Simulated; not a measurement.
Wanted: the native input for a run.

```yaml
Task: relaxation of cell and atoms
Functional: RPBE
Dispersion: D4
Potentials_or_basis: built-in PAW
Cutoff: "420 eV (not typed: the program's choice for these potentials)"
k_mesh: 9 × 9 × 5
Occupations: fermi-dirac, width 0.05 eV
Spin: no spin polarisation
```

The system is SnS.

```xyz
2
Lattice="1.8543 -2.6503 0.0000 1.8543 2.6503 0.0000 0.0000 0.0000 5.1942" Properties=species:S:1:pos:R:3 pbc="T T T"
Sn    0.0000    0.0000    0.0000
S     1.8543    0.0000    2.5971
```

The cell was built by a generator and needn't be a form met in nature.

The input as run:

input.yaml

```yaml
crystal:
  lattice:
    - [1.85430958, -2.65030851, 0.0]
    - [1.85430958, 2.65030851, 0.0]
    - [0.0, 0.0, 5.19417812]
  atoms:
    - { symbol: Sn, position: [0.0, 0.0, 0.0] }
    - { symbol: S, position: [0.5, 0.5, 0.5] }
hamiltonian:
  xc: rpbe
  pseudopotentials: { kind: paw }
  dispersion: d4
kpoints:
  mp_grid: { grid: [9, 9, 5] }
scf:
  occupations: { method: fermi_dirac, width: 0.05 }
output:
  forces: true
  stress: true
  eigenvalues: true
  write_density: true
  write_potential: true
  elf: true
  volumetric_format: npy
relax:
  f_tol: 0.01
  max_steps: 40
  cell: { stress_tol: 0.05 }
```

Potentials or basis: built-in PAW.

Run with:

```sh
$ dft run input.yaml --threads 2 --pin off --max-ram 5632MiB --backend cpu --events-out ev --progress --plain --runs-dir out
```

It gave:

The relaxed volume is 21.02 Å³/atom, the relaxed cell is a = 3.461 Å, b = 3.461 Å, c = 3.533 Å, α = 90.00°, β = 90.00°, γ = 96.45° and the space group after relaxing (to 0.05 Å) is Cmmm (No. 65). The energy gained by relaxing is 575.3 meV/atom and the ionic steps are 18. The pressure after relaxing is 0.0 GPa. The band gap on the k mesh is none (metal or under the smearing width).

Caveat: the volume moved by over 15 %; the plane-wave basis is chosen anew once the cell has moved, so the energies of steps on either side of that aren't comparable; pairwise dispersion overbinds metals, which lowers pressure and volume; the PAW data sets come from PBE, with cores solved anew for the run's functional, which leaves a small shift of forces and pressure.

Run time: 42 s on 2 threads of Intel(R) Xeon(R) Platinum 8259CL CPU @ 2.50GHz (Skylake/Cascade Lake), on a shared host, peak memory 0.5 GiB.
